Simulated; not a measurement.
# How settings move the G0W0 gap of BeBr₂ (CdI2 type)

BeBr₂ built on the CdI2 prototype, relaxed with r2SCAN+rVV10; one-shot G0W0 without spin-orbit coupling. The cell comes from a prototype generator: it can be a known phase or a hypothetical one. Spin polarisation is off.

```cif
data_structure
_symmetry_space_group_name_H-M 'P 1'
_symmetry_Int_Tables_number 1
_cell_length_a 3.4853
_cell_length_b 3.4853
_cell_length_c 6.0997
_cell_angle_alpha 90.000
_cell_angle_beta 90.000
_cell_angle_gamma 120.000
_cell_volume 64.17
loop_
_atom_site_label
_atom_site_type_symbol
_atom_site_fract_x
_atom_site_fract_y
_atom_site_fract_z
_atom_site_occupancy
Be1 Be 0.00000 0.00000 0.00000 1
Br1 Br 0.33333 0.66667 0.22399 1
Br2 Br 0.66667 0.33333 0.77601 1
```

Gaps are read over the mesh points alone. G0W0 here is at a finite number of bands, screening cutoff and k mesh, not at the basis limit.
```tsv
start	potentials	frequency model	mesh	empty bands	screening cutoff (eV)	Kohn-Sham gap (eV)	G0W0 gap (eV)
PBE	PAW	contour deformation	6×6×4	145	100	4.26	5.88
PBE	PAW	contour deformation	6×6×4	351	180	4.26	6.04
PBE	PAW	contour deformation	6×6×4	682	260	4.26	6.10
HSE06	PAW	contour deformation	6×6×4	351	180	5.36	6.51
r2SCAN	PAW	contour deformation	6×6×4	351	180	4.84	6.31
PBE0	PAW	contour deformation	6×6×4	351	180	6.08	6.70
PBE	PAW	Godby-Needs pole	6×6×4	351	180	4.26	6.01
PBE	PAW	contour deformation	12×12×4	104	80	4.26	5.80
PBE	norm-conserving	contour deformation	6×6×4	351	180	4.27	5.98
```

G0W0 moves the gap on the mesh from 4.26 eV (PBE) to 6.10 eV (Γ–M (0.33 of the way from Γ) to k = (0, -1/2, 1/4)). Renormalisation factors Z lie between 0.79 and 0.82.

Raising bands and cutoff together moves the gap by +0.16 eV (100 to 180 eV), then +0.06 eV (180 to 260 eV); the last step is still large, so the basis limit isn't reached. Starting from HSE06 (5.36 eV against PBE's 4.26 eV) gives 6.51 eV, +0.47 eV from G0W0@PBE at the same screening cutoff. Starting from r2SCAN (4.84 eV against PBE's 4.26 eV) gives 6.31 eV, +0.27 eV from G0W0@PBE at the same screening cutoff. Starting from PBE0 (6.08 eV against PBE's 4.26 eV) gives 6.70 eV, +0.66 eV from G0W0@PBE at the same screening cutoff. The Godby-Needs plasmon pole differs from contour deformation by -0.03 eV. Norm-conserving potentials (wave cutoff 1800 eV against 420 eV) shift the quasiparticle gap by -0.06 eV and the PBE gap by +0.01 eV. r2SCAN runs take a wave cutoff of 500 eV.

Coordinates of k points refer to the reciprocal vectors of the primitive cell of the runs.

Run times: 9 timed runs behind this (inputs of 3 atoms) took 23 s to 3.8 min of wall time each (median 47 s), on one NVIDIA H100 GPU, with 2 threads of AMD EPYC 7R13 (Zen 3). The hosts were shared, so the times are rough. The program was a development build.
